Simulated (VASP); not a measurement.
**GeSe (strained rocksalt), r²SCAN single-point calculation: the unnamed code's output and VASP's**

```yaml
crystal:
  lattice:
    - [0.00000, 2.72656, 2.72656]
    - [2.72656, 0.00000, 2.72656]
    - [2.72656, 2.72656, 0.00000]
  atoms:
    - { symbol: Ge, position: [0.00000, 0.00000, 0.00000] }
    - { symbol: Se, position: [0.50000, 0.50000, 0.50000] }
```

The unnamed code printed

```
SCF 1 converged in 6 iterations: F = -9781.228660 eV  dr2 = 2.00e-8
  greatest PAW one-centre occupation: 1.000 electrons in one spin orbital (limit 2), on the Se atom at site 1 (counted from 0), in its partial waves of l = 2
NSCF: frozen V_eff on 8 k-points
SCF converged after 6 iterations
Free energy (F): -9781.228660 eV
Harris-Foulkes:  -9781.228660 eV  (|F-HF|=1.70e-8)
Internal energy: -9781.228650 eV  (E = F + TS)
E sigma→0 (E₀):  -9781.228655 eV
Entropy (-TS):   -0.000010 eV (-0.005 meV/atom)
Fermi energy:    11.379859 eV
--- Per-component energies (eV) ---
  E_band       = -490.642056
  E_kinetic    = 229.863104
  E_local      = -4385.118324  (includes V_loc(G=0)·N_el)
  E_nonlocal   = -179.943692
  E_hartree    = 2059.283940
  E_xc         = -168.240487
  E_vxc        = -174.994719  (∫ρ·V_xc dr)
  E_paw        = -3953.490389  (= ΣΔE_a)
  E_vpaw       = -108.163590  (= ΣTr[D̂ρ^β])
  E_aug_tail   = -0.000202  (compensation charges beyond the density's cutoff)
  E_vtau       = 9.145899  (kinetic-family band-sum trace: ∫τ·v_τ [+ j·A + Jᵃ·Aᵃ] dr)
  E_ewald      = -3380.732062
  E_core_change = -2.850536  (= ΣΔE_core)
  E_smearing   = -0.000010  (= −TS)
  E_closure    = -0.000000  (closes the sum)
  Σ components = -9781.228660   (vs F -9781.228660, Δ=0.00e0)
--- Forces (eV/Å), atoms counted from 1 ---
  atom   1  Ge    -0.00000000     0.00000000    -0.00000000
  atom   2  Se     0.00000000     0.00000000    -0.00000000
  max |Σ_I F_I| component: 3.12e-31 eV/Å
--- Stress (GPa, compression-positive) ---
        6.876491       0.000000       0.000000
       -0.000000       6.876491      -0.000000
       -0.000000      -0.000000       6.876491
  P = ⅓ Tr σ = 6.8765 GPa (68.765 kbar)
--- Band table (eV; the first three rows and the last of 29) ---
  k-point 0: bands = ["-38.2685", "-38.2685", "-38.2637", "-38.2637", "-38.2637", "-14.8988", "-14.8988", "-14.8900", "-14.8900", "-14.8900", "-5.3967", "5.9693", "8.1755", "8.1755", "8.1755", "15.6111", "15.6111", "15.6111", "17.2381"]
  k-point 1: bands = ["-38.2685", "-38.2685", "-38.2637", "-38.2637", "-38.2637", "-14.8995", "-14.8995", "-14.8898", "-14.8892", "-14.8892", "-5.2129", "4.7655", "8.1858", "8.1858", "9.0619", "14.6067", "14.6067", "14.8011", "17.3249"]
  k-point 2: bands = ["-38.2684", "-38.2684", "-38.2636", "-38.2635", "-38.2635", "-14.9012", "-14.9012", "-14.8894", "-14.8868", "-14.8868", "-4.6922", "2.8778", "8.2449", "8.2449", "10.0774", "13.0905", "13.0905", "13.4712", "18.0023"]
  k-point 28: bands = ["-38.2686", "-38.2683", "-38.2634", "-38.2634", "-38.2630", "-14.9126", "-14.8991", "-14.8869", "-14.8869", "-14.8793", "-2.9962", "1.9520", "4.5596", "4.5596", "9.9940", "12.2537", "17.1218", "17.1218", "19.0620"]
```

Datasets and cutoffs are each program's own. VASP's cell holds 20 valence electrons and the unnamed code's 30. The unnamed code's stress includes a Pulay correction; VASP's doesn't.

Task: What does VASP give for the same cell and level of theory?

Result: gap between bands v and c 0.06 eV; least direct gap 0.18 eV; pressure 6.8 GPa.

From OUTCAR

```
k-points           NKPTS =     29   k-points in BZ     NKDIM =     29   number of bands    NBANDS=     17

   NELECT =      20.0000    total number of electrons

   dimension x,y,z NGX =    30 NGY =   30 NGZ =   30
   dimension x,y,z NGXF=    60 NGYF=   60 NGZF=   60

  energy-cutoff  :      520.00
  volume of cell :       40.54
      direct lattice vectors                 reciprocal lattice vectors
     0.000000000  2.726563849  2.726563849    -0.183380998  0.183380998  0.183380998
     2.726563849  0.000000000  2.726563849     0.183380998 -0.183380998  0.183380998
     2.726563849  2.726563849  0.000000000     0.183380998  0.183380998 -0.183380998

 k-points in reciprocal lattice and weights: KPOINTS created by Atomic Simulation Env
   0.00000000  0.00000000  0.00000000       0.002
   0.12500000  0.00000000  0.00000000       0.016
   0.25000000  0.00000000  0.00000000       0.016
   0.37500000  0.00000000  0.00000000       0.016
   0.50000000  0.00000000  0.00000000       0.008
   0.12500000  0.12500000  0.00000000       0.012
   0.25000000  0.12500000  0.00000000       0.047
   0.37500000  0.12500000  0.00000000       0.047
   ...

 E-fermi :   6.5261

 k-point     1 :       0.0000    0.0000    0.0000
  band No.  band energies     occupation
      1     -19.7904      2.00000
      2     -19.7904      2.00000
      3     -19.7795      2.00000
      4     -19.7795      2.00000
      5     -19.7795      2.00000
      6     -10.2481      2.00000
      7       1.1102      2.00000
      8       3.3232      2.00000
      9       3.3233      2.00000
     10       3.3233      2.00000
     11      10.7572      0.00000
     12      10.7573      0.00000
     13      10.7573      0.00000
     14      12.3849      0.00000
     15      12.3849      0.00000
     16      12.3850      0.00000
     17      14.9489      0.00000

 k-point     2 :       0.1250    0.0000    0.0000
  band No.  band energies     occupation
      1     -19.7909      2.00000
      2     -19.7909      2.00000
      3     -19.7793      2.00000
      4     -19.7787      2.00000
      5     -19.7787      2.00000
      6     -10.0644      2.00000
      7      -0.0909      2.00000
      8       3.3339      2.00000
      9       3.3339      2.00000
     10       4.2079      2.00000
     11       9.7539      0.00000
     12       9.7539      0.00000
     13       9.9460      0.00000
     14      12.4708      0.00000
     15      12.8536      0.00000
     16      12.8536      0.00000
     17      16.3748      0.00000

 k-point     3 :       0.2500    0.0000    0.0000
  band No.  band energies     occupation
      1     -19.7926      2.00000
      2     -19.7925      2.00000
      3     -19.7789      2.00000
      4     -19.7764      2.00000
      5     -19.7764      2.00000
      6      -9.5441      2.00000
      7      -1.9763      2.00000
      8       3.3938      2.00000
      9       3.3938      2.00000
     10       5.2234      2.00000
     11       8.2387      0.00000
     12       8.2388      0.00000
     13       8.6155      0.00000
     14      13.1459      0.00000
     15      14.1396      0.00000
     16      14.1397      0.00000
     17      19.2307      0.00000

 k-point     4 :       0.3750    0.0000    0.0000
  band No.  band energies     occupation
      1     -19.7944      2.00000
      2     -19.7944      2.00000
      3     -19.7785      2.00000
      4     -19.7739      2.00000
      5     -19.7739      2.00000
      6      -8.8322      2.00000
      7      -3.6241      2.00000
      8       3.5204      2.00000
      9       3.5204      2.00000
     10       5.8987      2.00000
     11       7.1013      0.00000
     12       7.1013      0.00000
     13       7.4677      0.00000
     14      14.7871      0.00000
     15      16.1340      0.00000
     16      16.1340      0.00000
     17      19.9484      0.00000

 k-point     5 :       0.5000    0.0000    0.0000
  band No.  band energies     occupation
      1     -19.7952      2.00000
      2     -19.7951      2.00000
      3     -19.7783      2.00000
      4     -19.7728      2.00000
      5     -19.7728      2.00000
      6      -8.4164      2.00000
      7      -4.3677      2.00000
      8       3.6035      2.00000
      9       3.6035      2.00000
     10       6.4018      1.99601
     11       6.6643      0.00199
     12       6.6644      0.00198
     13       6.7502      0.00003
     14      16.5807      0.00000
     15      18.0483      0.00000
     16      18.3335      0.00000
     17      18.3335      0.00000

 ...

  Total        1.7193798      1.7193798      1.7193798     -0.0000000     -0.0000000      0.0000000
  in kB       67.9524921     67.9524921     67.9524921     -0.0000000     -0.0000000      0.0000000
  external PRESSURE =      67.9524921 kB  Pullay stress =       0.0000000 kB

 POSITION                                       TOTAL-FORCE (eV/Angst)
 -----------------------------------------------------------------------------------
      0.00000      0.00000      0.00000         0.000000      0.000000      0.000000
      2.72656      2.72656      2.72656        -0.000000     -0.000000     -0.000000
 -----------------------------------------------------------------------------------
    total drift:                               -0.000000      0.000000      0.000000

  FREE ENERGIE OF THE ION-ELECTRON SYSTEM (eV)
  ---------------------------------------------------
  free  energy   TOTEN  =       -28.3837220811 eV

  energy  without entropy=      -28.3837126232  energy(sigma->0) =      -28.38371735
```

Cost: the r2SCAN single point behind this (2 atoms in its input) took 72 s of wall time on one MPI rank of Intel Xeon Platinum 8488C. Launch command: `mpirun -np 1 vasp_std`. The host was shared with other jobs, which can slow a run.
